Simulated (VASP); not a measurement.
# SiGe7 (Amm2) in VASP: further runs

The runs below take SiGe7 through relaxation of cell and atoms, with PBEsol.

Everything below comes from runs of VASP 6.6.1. Logs are shortened: lines on timing, memory, paths and dates and some standing lists are left out, and cuts for length are marked.

**1. The structure**

The structure is orthorhombic, space group Amm2 (No. 38). Conventional cell: a = 3.980 Å, b = 7.961 Å, c = 11.258 Å, α = 90.00°, β = 90.00°, γ = 90.00°. Around Si (site symmetry mm2) lie 4 Ge at 2.44 Å. Ge (site symmetry m) has 4 Ge at 2.44 Å as nearest neighbours. Ge (site symmetry mm2) has 4 Ge at 2.44 Å as nearest neighbours. Around Ge (site symmetry mm2) lie 2 Si at 2.44 Å and 2 Ge at 2.44 Å. Around Ge (site symmetry m) lie 1 Si at 2.44 Å and 3 Ge at 2.44 Å. Ge (site symmetry mm2) has 4 Ge at 2.44 Å as nearest neighbours.

The cell was built by a generator and needn't be a form met in nature.

**2. Relaxation of cell and atoms, PBEsol**

INCAR

```
SYSTEM = SiGe7
PREC     = Accurate       ! precision mode
ENCUT    = 600            ! plane-wave cutoff, eV
EDIFF    = 1E-6           ! SCF threshold, eV
ISMEAR   = 0              ! smearing method
SIGMA    = 0.03           ! smearing width, eV
LREAL    = .FALSE.        ! projectors in reciprocal space
LASPH    = .TRUE.         ! aspherical terms in the spheres
NELM     = 80             ! most SCF steps
ALGO     = Normal         ! electronic algorithm
ISIF     = 3              ! what is computed and relaxed
LWAVE    = .FALSE.        ! write WAVECAR
LCHARG   = .FALSE.        ! write CHGCAR
GGA      = PS             ! functional
IBRION   = 2              ! ionic algorithm
NSW      = 90             ! ionic steps
EDIFFG   = -0.01          ! ionic threshold
LUSENCCL = .FALSE.
```

KPOINTS

```
regular mesh
0
G
  6 6 6
  0 0 0
```

POSCAR

```
SiGe7
1.0
    0.0000000000      5.6289825000     -5.6289825000
    5.6289825000      5.6289825000      0.0000000000
    5.6289825000      0.0000000000     -5.6289825000
Si Ge
2 14
Direct
    0.5000000000      0.0000000000      0.5000000000
    0.5000000000      0.5000000000      0.5000000000
    0.0000000000      0.0000000000      0.5000000000
    0.0000000000      0.5000000000      0.5000000000
    0.5000000000      0.0000000000      0.0000000000
    0.5000000000      0.5000000000      0.0000000000
    0.0000000000      0.0000000000      0.0000000000
    0.0000000000      0.5000000000      0.0000000000
    0.3750000000      0.3750000000      0.3750000000
    0.3750000000      0.8750000000      0.3750000000
    0.8750000000      0.3750000000      0.3750000000
    0.8750000000      0.8750000000      0.3750000000
    0.3750000000      0.3750000000      0.8750000000
    0.3750000000      0.8750000000      0.8750000000
    0.8750000000      0.3750000000      0.8750000000
    0.8750000000      0.8750000000      0.8750000000
```

Potentials or basis: VASP PAW PBE potentials, release 64 (Si, Ge_d).

Command:

```bash
cat potpaw_PBE.64/Si/POTCAR potpaw_PBE.64/Ge_d/POTCAR > POTCAR
mpirun -np 1 vasp_std > vasp.out
```

OUTCAR:

```text
SYSTEM = SiGe7
   PREC = Accurate
   ENCUT = 600
   EDIFF = 1E-6
   ISMEAR = 0
   LREAL = .FALSE.
   LASPH = .TRUE.
   NELM = 80
   ISIF = 3
   GGA = PS
   IBRION = 2
   NSW = 90
   EDIFFG = -0.01

 ion  position               nearest neighbor table
   1  0.500  0.000  0.500-   9 2.44  10 2.44  12 2.44  14 2.44
   2  0.500  0.500  0.500-   9 2.44  10 2.44  11 2.44  13 2.44
   3  0.000  0.000  0.500-  10 2.44  11 2.44  12 2.44  16 2.44
   4  0.000  0.500  0.500-   9 2.44  11 2.44  12 2.44  15 2.44
   5  0.500  0.000  0.000-  10 2.44  13 2.44  14 2.44  16 2.44
   6  0.500  0.500  0.000-   9 2.44  13 2.44  14 2.44  15 2.44
[... 8 lines left out ...]
  15  0.875  0.375  0.875-   4 2.44   6 2.44   7 2.44   8 2.44
  16  0.875  0.875  0.875-   3 2.44   5 2.44   7 2.44   8 2.44

  LATTYP: Found a face centered cubic cell.
 ALAT       =    11.2579650000

  Lattice vectors:

 A1 = (   0.0000000000,   5.6289825000,  -5.6289825000)
 A2 = (   5.6289825000,   5.6289825000,   0.0000000000)
 A3 = (   5.6289825000,   0.0000000000,  -5.6289825000)

Analysis of symmetry for initial positions (statically):
=====================================================================
 Subroutine PRICEL returns following result:

  LATTYP: Found a base centered orthorhombic cell.
 ALAT       =     7.9605833939
 B/A-ratio  =     1.4142135624
 C/A-ratio  =     0.5000000000

  Lattice vectors:

 A1 = (   2.8144912500,  -2.8144912500,   5.6289825000)
 A2 = (   2.8144912500,  -2.8144912500,  -5.6289825000)
 A3 = (   2.8144912500,   2.8144912500,   0.0000000000)

   2 primitive cells build up your supercell.

 Routine SETGRP: Setting up the symmetry group for a
 face centered cubic supercell.

 Subroutine GETGRP returns: Found  4 space group operations
 (whereof  4 operations were pure point group operations)
 out of a pool of 48 trial point group operations.

The static configuration has the point symmetry C_2v.

Analysis of symmetry for dynamics (positions and initial velocities):
=====================================================================
 Subroutine PRICEL returns following result:

  LATTYP: Found a base centered orthorhombic cell.
 ALAT       =     7.9605833939
 B/A-ratio  =     1.4142135624
 C/A-ratio  =     0.5000000000

  Lattice vectors:

 A1 = (   2.8144912500,  -2.8144912500,   5.6289825000)
 A2 = (   2.8144912500,  -2.8144912500,  -5.6289825000)
 A3 = (   2.8144912500,   2.8144912500,   0.0000000000)

   2 primitive cells build up your supercell.

 Routine SETGRP: Setting up the symmetry group for a
 face centered cubic supercell.

 Subroutine GETGRP returns: Found  4 space group operations
 (whereof  4 operations were pure point group operations)
 out of a pool of 48 trial point group operations.

The dynamic configuration has the point symmetry C_2v.

 Subroutine INISYM returns: Found  4 space group operations
 (whereof  4 operations are pure point group operations),
 and found     2 'primitive' translations

----------------------------------------------------------------------------------------

                                     Primitive cell

  volume of cell :     178.3568

  direct lattice vectors                    reciprocal lattice vectors
     2.814491250 -2.814491250  5.628982500     0.088826000 -0.088826000  0.088826000
     2.814491250 -2.814491250 -5.628982500     0.088826000 -0.088826000 -0.088826000
     2.814491250  2.814491250  0.000000000     0.177652000  0.177652000 -0.000000000

  length of vectors
     6.894067448  6.894067448  3.980291697     0.153851145  0.153851145  0.251237868

  position of ions in fractional coordinates (direct lattice)
     0.500000000  0.500000000  0.000000000
     0.000000000  0.500000000  0.500000000
     0.500000000  0.000000000  0.500000000
     0.000000000  0.000000000  0.000000000
     0.625000000  0.375000000  0.500000000
     0.125000000  0.375000000  0.000000000
     0.625000000  0.875000000  0.000000000
     0.125000000  0.875000000  0.500000000

  ion indices of the primitive-cell ions
   primitive index   ion index
                 1           1
[... 22 lines left out ...]

  Length of vectors
     0.025641858  0.025641858  0.025641858

  Shift w.r.t. Gamma in fractional coordinates (k-lattice)
     0.000000000  0.000000000  0.000000000

 Subroutine IBZKPT returns following result:
 ===========================================

 Found     46 irreducible k-points:

 Following reciprocal coordinates:
            Coordinates               Weight
  0.000000  0.000000  0.000000      1.000000
  0.166667  0.000000  0.000000      4.000000
  0.000000  0.166667  0.000000      4.000000
  0.333333  0.000000  0.000000      4.000000
  0.000000  0.333333  0.000000      4.000000
  0.500000  0.000000  0.000000      2.000000
[... 16 lines left out ...]
  0.166667  0.000000 -0.166667      2.000000
 -0.166667 -0.333333 -0.166667      2.000000
 [... further k-points ...]
[... 18 lines left out ...]
   EDIFF  = 0.1E-05   stopping-criterion for ELM
   LREAL  =      F    real-space projection
   EDIFFG = -.1E-01   stopping-criterion for IOM
   NSW    =     90    number of steps for IOM
   IBRION =      2    ionic relax: 0-MD 1-quasi-New 2-CG
   NFREE  =      1    steps in history (QN), initial steepest desc. (CG)
   ISIF   =      3    stress and relaxation
   ISYM   =      2    0-nonsym 1-usesym 2-fastsym
   POTIM  = 0.5000    time-step for ionic-motion
   TEBEG  =    0.0;   TEEND  =   0.0 temperature during run
   PSTRESS=    0.0 pullay stress
   NELECT =     204.0000    total number of electrons
   NUPDOWN=      -1.0000    fix difference up-down
   EMIN   =  10.00;   EMAX   =-10.00  energy-range for DOS
   EFERMI =   0.00;   METHOD = LEGACY
   ISMEAR =     0;   SIGMA  =   0.03  broadening in eV -4-tet -1-fermi 0-gaus
   EFERMI_NEDOS =   21; number of points for ismear=-14 and -15
   IALGO  =     38    algorithm
   IMIX   =      4    mixing-type and parameters
     AMIX     =   0.40;   BMIX     =  1.00
     AMIX_MAG =   1.60;   BMIX_MAG =  1.00
  volume/ion in A,a.u.               =      22.29       150.45
  Fermi-wavevector in a.u.,A,eV,Ry     =   1.358871  2.567894 25.123582  1.846531
  Thomas-Fermi vector in A             =   2.485668
   LORBIT       =      0    0 simple, 1 ext, 2 COOP (PROOUT), +10 PAW based schemes
   GGA     = PS    functional components
   LHFCALC =     F    Hartree Fock is set to
   AEXX    =    0.0000 exact exchange contribution
   IVDW    =     0    specifies the selected vdW correction
   LEPSILON=     F    determine dielectric tensor
   LRPA    =     F    only Hartree local field effects (RPA)
 conjugate gradient relaxation of ions
 non-spin polarized calculation
 Gauss-broadening in eV      SIGMA  =   0.03
  energy-cutoff  :      600.00
  volume of cell :      356.71
 maximum number of plane-waves:     11946
   NGX = 31   NGY = 31   NGZ = 31

--------------------------------------- Ionic step        1  -------------------------------------------

 number of electron     203.9999982 magnetization

 Free energy of the ion-electron system (eV)
  ---------------------------------------------------
  ext. energy  EPLUGINS =         0.00000000
  ---------------------------------------------------
  free energy    TOTEN  =       -80.47322675 eV

  energy without entropy =      -80.47322672  energy(sigma->0) =      -80.47322674

------------------------ aborting loop because EDIFF is reached ----------------------------------------

  FORCE on cell =-STRESS in cart. coord.  units (eV):
  Direction    XX          YY          ZZ          XY          YZ          ZX
  --------------------------------------------------------------------------------------
  -------------------------------------------------------------------------------------
  Total        0.8706612      0.8706612      0.8689762      0.0055047      0.0000000     -0.0000000
  in kB        3.9105703      3.9105703      3.9030020      0.0247242      0.0000000     -0.0000000
  external PRESSURE =       3.9080475 kB  Pullay stress =       0.0000000 kB
[... 131 lines left out ...]
  FREE ENERGIE OF THE ION-ELECTRON SYSTEM (eV)
  ---------------------------------------------------
  free  energy   TOTEN  =       -80.5126546454 eV

  energy  without entropy=      -80.5126475823  energy(sigma->0) =      -80.51265111

[... ionic steps 4 to 8 ...]

--------------------------------------- Ionic step        9  -------------------------------------------

 number of electron     204.0000005 magnetization

------------------------ aborting loop because EDIFF is reached ----------------------------------------
[... 95 lines left out ...]
--------------------------------------- Ionic step       11  -------------------------------------------

 number of electron     204.0000006 magnetization

 Free energy of the ion-electron system (eV)
  ---------------------------------------------------
  ext. energy  EPLUGINS =         0.00000000
  ---------------------------------------------------
  free energy    TOTEN  =       -80.51555714 eV

  energy without entropy =      -80.51555384  energy(sigma->0) =      -80.51555549

 E-fermi :   5.0005     XC(G=0): -10.0502

 val. band max:        4.9415080151   @ k =   0.0000   0.0000   0.0000
 cond. band min:       5.0595105527   @ k =   0.0000   0.0000   0.0000
 fundamental gap:      0.1180025376
 Fermi energy:         5.0005361483

 k-point     1 :       0.0000    0.0000    0.0000
  band No.  band energies     occupation
      1     -19.7945      2.00000
      2     -19.7895      2.00000
      3     -19.7861      2.00000
      4     -19.7856      2.00000
      5     -19.7851      2.00000
      6     -19.7845      2.00000
[... 2797 lines left out ...]
    113       7.3565      0.00000
    114       7.7204      0.00000

 [... further k-points ...]

 [bands above 114 left out]

------------------------ aborting loop because EDIFF is reached ----------------------------------------

  FORCE on cell =-STRESS in cart. coord.  units (eV):
  Direction    XX          YY          ZZ          XY          YZ          ZX
  --------------------------------------------------------------------------------------
  -------------------------------------------------------------------------------------
  Total       -0.0127330     -0.0127330     -0.0123216      0.0053715      0.0000000      0.0000000
  in kB       -0.0569465     -0.0569465     -0.0551066      0.0240230      0.0000000      0.0000000
  external PRESSURE =      -0.0563332 kB  Pullay stress =       0.0000000 kB
[... 31 lines left out ...]
  FREE ENERGIE OF THE ION-ELECTRON SYSTEM (eV)
  ---------------------------------------------------
  free  energy   TOTEN  =       -80.5155571374 eV

  energy  without entropy=      -80.5155538431  energy(sigma->0) =      -80.51555549

 reached required accuracy - stopping structural energy minimisation
```

It took 2.1 h on 1 × NVIDIA H100 80GB with 1 thread of AMD EPYC 7R13 (Zen 3), shared host; peak memory 2.6 GiB.

What came out:

```yaml
Free_energy: -80.5156 eV
Relaxed_volume: 22.39 Å³/atom
Relaxed_cell: a = 7.972 Å, b = 7.972 Å, c = 7.972 Å, α = 60.00°, β = 60.00°, γ = 60.00°
Space_group_after_relaxing_to_0.05_Å: Amm2 (No. 38)
Energy_gained_by_relaxing: 2.6 meV/atom
Ionic_steps: 11
Pressure_after_relaxing: 0.0 GPa
Largest_force_after_relaxing: 0.008 eV/Å
Band_gap_on_the_k_mesh: 0.12 eV
```

Forces in eV/Å, atoms in the order of the input:
```
Si   0.000  0.000  0.004
Si   0.000  0.000  0.004
Ge  -0.006  0.006  0.001
Ge  -0.006  0.006  0.001
Ge   0.006 -0.006  0.001
Ge   0.006 -0.006  0.001
Ge   0.000  0.000 -0.006
Ge   0.000  0.000 -0.006
Ge   0.000  0.000 -0.007
Ge   0.000  0.000 -0.007
Ge   0.006 -0.006  0.002
Ge   0.006 -0.006  0.002
Ge  -0.006  0.006  0.002
Ge  -0.006  0.006  0.002
Ge   0.000  0.000  0.004
Ge   0.000  0.000  0.004
```

Step by step:
| step | energy change (eV) | largest force (eV/Å) | pressure (GPa) | volume (Å³) |
| --- | --- | --- | --- | --- |
| 1 | 0.0000 | 0.4711 | 0.39 | 356.71 |
| 2 | -0.0372 | 0.1514 | -0.15 | 359.53 |
| 3 | -0.0394 | 0.0430 | -0.30 | 360.52 |
| 4 | -0.0423 | 0.0136 | 0.03 | 358.42 |
| 5 | -0.0424 | 0.0144 | 0.02 | 358.55 |
| 6 | -0.0423 | 0.0151 | 0.01 | 358.68 |
| 7 | -0.0423 | 0.0158 | -0.12 | 358.72 |
| 8 | -0.0423 | 0.0113 | -0.05 | 358.25 |
| 9 | -0.0422 | 0.0168 | 0.11 | 358.08 |
| 10 | -0.0423 | 0.0094 | 0.12 | 358.21 |
| 11 | -0.0423 | 0.0084 | -0.01 | 358.24 |

Final structure:
```
CELL_PARAMETERS angstrom
0.00018 5.63701 -5.63699
5.63719 5.63719 0.00000
5.63701 0.00018 -5.63699
ATOMIC_POSITIONS crystal
Si 0.50000 0.00000 0.50000
Si 0.50000 0.50000 0.50000
Ge 0.99999 0.00002 0.49997
Ge 0.99999 0.50002 0.49997
Ge 0.49997 0.00002 0.99999
Ge 0.49997 0.50002 0.99999
Ge 0.00000 0.00000 0.00000
Ge 0.00000 0.50000 0.00000
Ge 0.37796 0.37204 0.37796
Ge 0.37796 0.87204 0.37796
Ge 0.87054 0.37644 0.37659
Ge 0.87054 0.87644 0.37659
Ge 0.37659 0.37644 0.87054
Ge 0.37659 0.87644 0.87054
Ge 0.87494 0.37506 0.87494
Ge 0.87494 0.87506 0.87494
```

Caveat: the PAW data sets were made with another functional, which shifts forces and pressure a little. A hybrid or GW would open this gap; PBEsol tends to underestimate it.

**3. Relaxation of cell and atoms, PBEsol**

This run uses another cell than the first one, of 22.39 Å³/atom, 1.004 times its volume.

INCAR: that of step 2 with these lines changed.

```diff
@@ -3,3 +3,3 @@
 ENCUT    = 600            ! plane-wave cutoff, eV
-EDIFF    = 1E-6           ! SCF threshold, eV
+EDIFF    = 1E-7           ! SCF threshold, eV
 ISMEAR   = 0              ! smearing method
@@ -16,3 +16,3 @@
 NSW      = 90             ! ionic steps
-EDIFFG   = -0.01          ! ionic threshold
+EDIFFG   = -0.005         ! ionic threshold
 LUSENCCL = .FALSE.
```

KPOINTS is that of step 2.

POSCAR

```
SiGe7                                   
1.0
    0.0001839716      5.6370057456     -5.6369912632
    5.6371897172      5.6371897172     -0.0000000000
    5.6370057456      0.0001839716     -5.6369912632
  Si              Ge            
     2    14
Direct
     0.5000045001418372    0.9999954998581627    0.5000045001418372
     0.5000045001418372    0.4999954998581628    0.5000045001418372
     0.9999900987124352    0.0000183525686255    0.4999731961503138
     0.9999900987124352    0.5000183525686256    0.4999731961503138
     0.4999731961503138    0.0000183525686255    0.9999900987124352
     0.4999731961503138    0.5000183525686256    0.9999900987124352
     0.0000023017426033    0.9999976982573967    0.0000023017426033
     0.0000023017426033    0.4999976982573967    0.0000023017426033
     0.3779609841893959    0.3720390158106041    0.3779609841893959
     0.3779609841893959    0.8720390158106041    0.3779609841893959
     0.8705375310217323    0.3764350402098268    0.3765923885586144
     0.8705375310217323    0.8764350402098270    0.3765923885586144
     0.3765923885586144    0.3764350402098268    0.8705375310217323
     0.3765923885586144    0.8764350402098270    0.8705375310217323
     0.8749389994830683    0.3750610005169318    0.8749389994830683
     0.8749389994830683    0.8750610005169317    0.8749389994830683
```

Potentials or basis: VASP PAW PBE potentials, release 64 (Si, Ge_d).

Command:

```bash
cat potpaw_PBE.64/Si/POTCAR potpaw_PBE.64/Ge_d/POTCAR > POTCAR
mpirun -np 1 vasp_std > vasp.out
```

Wall time 36 min (1 × NVIDIA H100 80GB with 1 thread of AMD EPYC 7R13 (Zen 3), shared host); peak memory 2.6 GiB.

It converged, with:

```
Free energy                            : -80.5158 eV
Relaxed volume                         : 22.42 Å³/atom
Relaxed cell                           : a = 7.976 Å, b = 7.976 Å, c = 7.976 Å, α = 60.00°, β = 60.00°, γ = 60.00°
Space group after relaxing (to 0.05 Å) : Amm2 (No. 38)
Energy gained by relaxing              : 0.0 meV/atom
Ionic steps                            : 2
Pressure after relaxing                : 0.0 GPa
Band gap on the k mesh                 : 0.11 eV
```

Forces on the atoms (eV/Å):
```
Si   0.000  0.000  0.002
Si   0.000  0.000  0.002
Ge  -0.001  0.001  0.000
Ge  -0.001  0.001  0.000
Ge   0.001 -0.001  0.000
Ge   0.001 -0.001  0.000
Ge   0.000  0.000  0.000
Ge   0.000  0.000  0.000
Ge   0.000  0.000 -0.003
Ge   0.000  0.000 -0.003
Ge   0.002 -0.002  0.000
Ge   0.002 -0.002  0.000
Ge  -0.002  0.002  0.000
Ge  -0.002  0.002  0.000
Ge   0.000  0.000  0.001
Ge   0.000  0.000  0.001
```

Final structure:
```yaml
crystal:
  lattice:
    - [0.00028, 5.63974, -5.63973]
    - [5.64002, 5.64002, 0.00000]
    - [5.63974, 0.00028, -5.63973]
  atoms:
    - { symbol: Si, position: [0.49999, 0.00001, 0.49999] }
    - { symbol: Si, position: [0.49999, 0.50001, 0.49999] }
    - { symbol: Ge, position: [0.00003, 0.00002, 0.49993] }
    - { symbol: Ge, position: [0.00003, 0.50002, 0.49993] }
    - { symbol: Ge, position: [0.49993, 0.00002, 0.00003] }
    - { symbol: Ge, position: [0.49993, 0.50002, 0.00003] }
    - { symbol: Ge, position: [0.00002, 0.99998, 0.00002] }
    - { symbol: Ge, position: [0.00002, 0.49998, 0.00002] }
    - { symbol: Ge, position: [0.37800, 0.37200, 0.37800] }
    - { symbol: Ge, position: [0.37800, 0.87200, 0.37800] }
    - { symbol: Ge, position: [0.87047, 0.37645, 0.37664] }
    - { symbol: Ge, position: [0.87047, 0.87645, 0.37664] }
    - { symbol: Ge, position: [0.37664, 0.37645, 0.87047] }
    - { symbol: Ge, position: [0.37664, 0.87645, 0.87047] }
    - { symbol: Ge, position: [0.87492, 0.37508, 0.87492] }
    - { symbol: Ge, position: [0.87492, 0.87508, 0.87492] }
```

Levels at points of the mesh, in eV from the valence-band top:
```csv
k point,band 98,band 99,band 100,band 101,band 102,band 103,band 104,band 105,band 106,band 107
"(0.00, 0.00, 0.00)",-1.31,-1.31,-0.03,-0.03,0.00,0.11,0.17,0.20,0.32,0.42
"(0.50, 0.00, 0.00)",-2.33,-0.97,-0.95,-0.80,-0.80,0.73,0.78,1.11,1.24,1.40
"(0.00, 0.50, 0.00)",-2.34,-0.88,-0.88,-0.88,-0.88,0.76,0.76,1.26,1.26,1.27
"(0.50, 0.50, 0.00)",-2.04,-1.52,-1.52,-1.45,-1.45,0.93,0.93,1.90,1.90,2.04
"(0.50, 0.00, 0.50)",-1.96,-1.57,-1.54,-1.42,-1.42,0.82,1.04,1.88,1.92,2.05
```

Caveat: the PAW data sets were made with another functional, which shifts forces and pressure a little. A k mesh can miss the band edges.
